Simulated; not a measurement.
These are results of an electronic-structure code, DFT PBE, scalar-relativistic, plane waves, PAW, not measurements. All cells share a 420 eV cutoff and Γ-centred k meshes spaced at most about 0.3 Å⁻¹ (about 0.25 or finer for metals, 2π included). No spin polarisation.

These are static total energies at zero pressure.

Task: Order these relaxed structures of Si₅As₃ by energy, lowest first, with the energy over the lowest of them.
A.

```
CELL_PARAMETERS angstrom
-3.20501 3.20501 3.20501
3.20501 -3.20501 3.20501
3.20501 3.20501 -3.20501
ATOMIC_POSITIONS crystal
Si 0.50000 0.50000 0.50000
Si 0.00000 0.00000 0.50000
Si 0.00000 0.50000 0.00000
Si 0.50000 0.00000 0.00000
Si 0.00000 0.00000 0.00000
As 0.00000 0.50000 0.50000
As 0.50000 0.00000 0.50000
As 0.50000 0.50000 0.00000
```

B.

```
CELL_PARAMETERS angstrom
6.70926 0.00000 0.00000
-3.35463 5.81039 0.00000
0.00000 0.00000 9.14117
ATOMIC_POSITIONS crystal
Si 0.33463 0.33463 0.54246
Si 0.33463 0.00000 0.45754
Si 0.66537 0.00000 0.54246
Si 0.66537 0.66537 0.45754
Si 0.66667 0.33333 0.12953
Si 0.66667 0.33333 0.87047
Si 0.00000 0.33463 0.45754
Si 0.00000 0.66537 0.54246
Si 0.33333 0.66667 0.87047
Si 0.33333 0.66667 0.12953
As 0.30497 0.30497 0.80517
As 0.30497 0.00000 0.19483
As 0.69503 0.00000 0.80517
As 0.69503 0.69503 0.19483
As 0.00000 0.30497 0.19483
As 0.00000 0.69503 0.80517
```

C.

```
CELL_PARAMETERS angstrom
5.62341 0.00000 0.00000
0.00000 5.62341 0.00000
0.00000 0.00000 5.62341
ATOMIC_POSITIONS crystal
Si 0.00000 0.00000 0.00000
Si 0.24217 0.75783 0.75783
Si 0.75783 0.75783 0.24217
Si 0.75783 0.24217 0.75783
Si 0.24217 0.24217 0.24217
As 0.50000 0.00000 0.50000
As 0.00000 0.50000 0.50000
As 0.50000 0.50000 0.00000
```

Result: B (0 meV/atom), C (278 meV/atom), A (557 meV/atom). Forms: B P-31m; C P-43m; A Im-3m. Counting As atoms around Si (those within 1.25 times the shortest such distance or 1.15 times the sum of covalent radii, 1.27 where that leaves under three; the shortest distance is added where it exceeds 1.18 times the sum of covalent radii; a slash parts the counts of unlike sites): B has Si 1/3; C has Si 3/12 from 4.0 Å; A has Si 6 from 2.8 Å/6 from 3.2 Å. B holds Si–Si nets (shortest 2.35 Å); C holds Si–Si units of three or more atoms (shortest 2.36 Å) (bonds between like non-metal atoms; other contacts aren't counted). All come from invented guesses. The lowest form computed isn't among them: it has space group P-3m1 (No. 164), 24.5 Å³/atom and lies 22 meV/atom below the best shown.

In P-43m, Im-3m an odd number of electrons in the primitive cell allows no gap without spin; a larger cell or a magnetic state could open one. Cells relaxed within their symmetry can be saddle points. Some structure types and database cells were kept out of the candidates from the start, so a known form may be missing.
